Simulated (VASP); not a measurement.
Here is a VASP 6.6.1 calculation.

INCAR

```
SYSTEM = W3C4
PREC = Accurate ; ENCUT = 520
EDIFF = 1E-6 ; ISMEAR = 1
SIGMA = 0.1 ; LREAL = .False.
LASPH = .True. ; NELM = 100
ALGO = Fast ; ISIF = 2
LWAVE = .False. ; LCHARG = .False.
LDIPOL = .True. ; IDIPOL = 3
DIPOL = 0.5 0.5 0.341 ; GGA = PE
NBANDS = 38
```

KPOINTS

```
regular mesh
0
Gamma
  15 15 1
  0 0 0
```

Contents of POSCAR:

```
W3C4
1.0
    1.4602435473      2.5292160153      0.0000000000
   -2.9204870946      0.0000000000      0.0000000000
    0.0000000000      0.0000000000     29.3328597884
C W
4 3
Direct
    0.6666666667      0.3333333333      0.2045487567
    0.6666666667      0.3333333333      0.2935517191
    0.6666666667      0.3333333333      0.3884533677
    0.6666666667      0.3333333333      0.4803453939
    0.0000000000      0.0000000000      0.2418923462
    0.0000000000      0.0000000000      0.3410300747
    0.0000000000      0.0000000000      0.4393195672
```

Potentials or basis: VASP PAW PBE potentials, release 64 (C, W_sv).

Launch:

```sh
$ cat potpaw_PBE.64/C/POTCAR potpaw_PBE.64/W_sv/POTCAR > POTCAR
$ mpirun -np 1 vasp_std > vasp.out
```

Task: Estimate the largest force.

Result: 2.361 eV/Å.

Task: What does it give for the band gap on the k mesh?

Result: None (metal or under the smearing width).

Forces on the atoms (eV/Å):
```
C    0.000  0.000 -0.060
C    0.000  0.000  0.001
C    0.000  0.000 -0.062
C    0.000  0.000 -2.062
W    0.000  0.000  0.012
W    0.000  0.000 -0.190
W    0.000  0.000  2.361
```

The run has no spin-orbit coupling, so splittings on W are missing.

Run time: the PBE single point behind this (7 atoms in its input) took 9.9 min (wall time) on one MPI rank of Intel Xeon Platinum 8375C (Ice Lake). The host was shared with other jobs.
